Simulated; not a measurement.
## Energy ranking of Ge3Bi2 structures

These are results of DFT PBE, scalar-relativistic, plane waves, PAW, not measurements. All cells share a 420 eV cutoff and Γ-centred k meshes spaced at most about 0.3 Å⁻¹ (about 0.25 or finer for metals, 2π included). No spin polarisation.

Energies over the elements count from the elements' standard structures at the same level, with no fitted energy shifts.

These are static total energies at zero pressure. Only the structures computed here compete, so a lower one can exist. For metals, differences of a few meV/atom aren't resolved. These runs have no spin–orbit coupling, which can matter for Bi.

Invented guesses were relaxed alike, and ends that match in structure were merged. ΔE counts from the first row. Coordination counts Ge atoms around Bi (those within 1.25 times the shortest such distance or 1.15 times the sum of covalent radii; a plus sign parts nearer from farther groups; the shortest distance is added where it is long for a bond; a slash parts the counts of unlike sites). The ends were matched against large subsets of the Crystallography Open Database and the Materials Project, so a missing match doesn't prove that a structure is unreported.

| # | reached from | type and space group | atoms | Å³/atom | coordination | ΔE (meV/atom) | gap on mesh (eV) | in databases |
| --- | --- | --- | --- | --- | --- | --- | --- | --- |
| 1 | In2Te3 type (R-3m) | anti-tetradymite, R-3m (No. 166) | 5 | 25.6 | Bi 6 | 0 | 0.00 | no match |
| 2 | Ge/Bi ordered on a cell of Pb | P6_3/mmc (No. 194) | 10 | 26.2 | Bi 3+1 from 3.3 Å | 34 | 0.00 | no match |
| 3 | P2Rh3 type (P-4m2) | P-4m2 (No. 115) | 5 | 26.6 | Bi 7 | 46 | 0.00 | no match |
| 4 | random cell | Cmmm (No. 65) | 5 | 26.7 | Bi 2 | 95 | 0.00 | no match |
| 5 | random cell | Pm-3m (No. 221) | 10 | 26.8 | Bi 8 from 3.5 Å/24 from 4.7 Å | 98 | 0.00 | no match |

The lowest: Space group R-3m (No. 166), trigonal, a = 4.153 Å, c = 25.701 Å. Ge on a site of symmetry 3m is surrounded by 3 Ge at 2.64 Å and 3 Bi at 3.12 Å; Ge on a site of symmetry -3m is surrounded by 6 Bi at 2.96 Å; Bi is surrounded by 6 Ge at 2.96–3.12 Å. Its energy over the elements is +0.21 eV/atom. The separate elements lie lower, so it is unstable against them. An observed structure of this formula, if there is one, may be missing.

```cif
data_structure
_symmetry_space_group_name_H-M 'R-3m:H'
_symmetry_Int_Tables_number 166
_cell_length_a 4.1527
_cell_length_b 4.1527
_cell_length_c 25.7005
_cell_angle_alpha 90.000
_cell_angle_beta 90.000
_cell_angle_gamma 120.000
_cell_volume 383.83
loop_
_atom_site_label
_atom_site_type_symbol
_atom_site_symmetry_multiplicity
_atom_site_Wyckoff_symbol
_atom_site_fract_x
_atom_site_fract_y
_atom_site_fract_z
_atom_site_occupancy
Ge1 Ge 6 c 0.33333 0.66667 0.85478 1
Ge2 Ge 3 a 0.00000 0.00000 0.00000 1
Bi1 Bi 6 c 0.66667 0.33333 0.93259 1
```

The second: Space group P6_3/mmc (No. 194), hexagonal, a = 3.906 Å, c = 19.848 Å. Ge on a site of symmetry 3m has 3 Ge at 2.70 Å, 1 Ge at 2.96 Å and 3 Bi at 3.26 Å; around Ge on a site of symmetry -6m2 lie 6 Ge at 2.70 Å and 2 Bi at 3.83 Å; Bi has 3 Bi at 3.19 Å, 3 Ge at 3.26 Å, 1 Ge at 3.83 Å and 6 Bi at 3.91 Å. Counting Ge atoms around Bi, the first has Bi 6 and the second has Bi 3+1 from 3.3 Å. The first holds Ge–Ge nets (shortest 2.64 Å); in the second the shortest Ge–Ge distance is 2.70 Å, near bonding range too. Cells relaxed within their symmetry can be saddle points.

Space group P6_3/mmc (No. 194). a = 3.906 Å, b = 3.906 Å, c = 19.848 Å, α = 90.00°, β = 90.00°, γ = 120.00°
```
atom  site  symmetry       x       y       z
  Ge    4f       3m.  0.3333  0.6667  0.8245
  Ge    2c      -6m2  0.3333  0.6667  0.2500
  Bi    4f       3m.  0.3333  0.6667  0.0570
```

Some candidate types were left out of the draw beforehand, so a known form may be missing.
